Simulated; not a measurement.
Method: DFT PBE, scalar-relativistic, plane waves, PAW. All cells share a 420 eV cutoff and Γ-centred k meshes spaced at most about 0.3 Å⁻¹ (about 0.25 or finer for metals, 2π included). No spin polarisation.

All energies are static (0 K, no zero-point motion).

Compare these two cells of Ta2Si2O, each relaxed at this level.

A.

```xyz
5
Lattice="3.3277 0.0000 0.0000 0.0000 3.3277 0.0000 0.0000 0.0000 6.5255" Properties=species:S:1:pos:R:3 pbc="T T T"
Ta    0.0000    0.0000    2.4902
Ta    1.6638    1.6638    0.1147
Si    1.6638    0.0000    4.6274
Si    0.0000    1.6638    4.6274
O     1.6638    1.6638    2.1425
```

B.

```xyz
5
Lattice="1.7037 0.9836 7.1441 -1.7037 0.9836 7.1441 0.0000 -1.9673 7.1441" Properties=species:S:1:pos:R:3 pbc="T T T"
Ta    0.0000    0.0000   15.6391
Ta    0.0000    0.0000    5.7932
Si    0.0000    0.0000    2.9405
Si    0.0000    0.0000   18.4918
O     0.0000    0.0000    0.0000
```

Question: Which form is favoured at zero pressure, and by what margin per atom?

Answer: A is lower, by 100 meV/atom. A has space group P4mm (No. 99), 14.5 Å³/atom and no gap on its mesh; B has space group R-3m (No. 166), 14.4 Å³/atom and no gap. Counting Si or Ta atoms around O (for each partner element, those within 1.25 times its shortest distance or 1.15 times the sum of covalent radii, where it is the nearest in units of that sum or under 1.3; a plus sign parts groups by distance over the sum of covalent radii), A has O 1+4 and B has O 6. A and B both hold Si–Si nets. In A, around Ta on its first site lie 4 O at 2.38 Å and 4 Si at 2.71 Å; Si has 4 Si at 2.35 Å, 4 Ta at 2.61–2.71 Å and 2 O at 2.99 Å; O has 1 Ta at 2.03 Å, 4 Ta at 2.38 Å and 4 Si at 2.99 Å; 1 more site not described. In B, Ta is surrounded by 3 O at 2.39 Å, 3 Si at 2.53 Å and 1 Si at 2.85 Å; Si has 3 Si at 2.34 Å, 3 Ta at 2.53 Å, 1 Ta at 2.85 Å and 1 O at 2.94 Å; O has 6 Ta at 2.39 Å and 2 Si at 2.94 Å. Both come from invented guesses.

These runs have no spin–orbit coupling, which can matter for Ta. Cells relaxed within their symmetry can be saddle points.
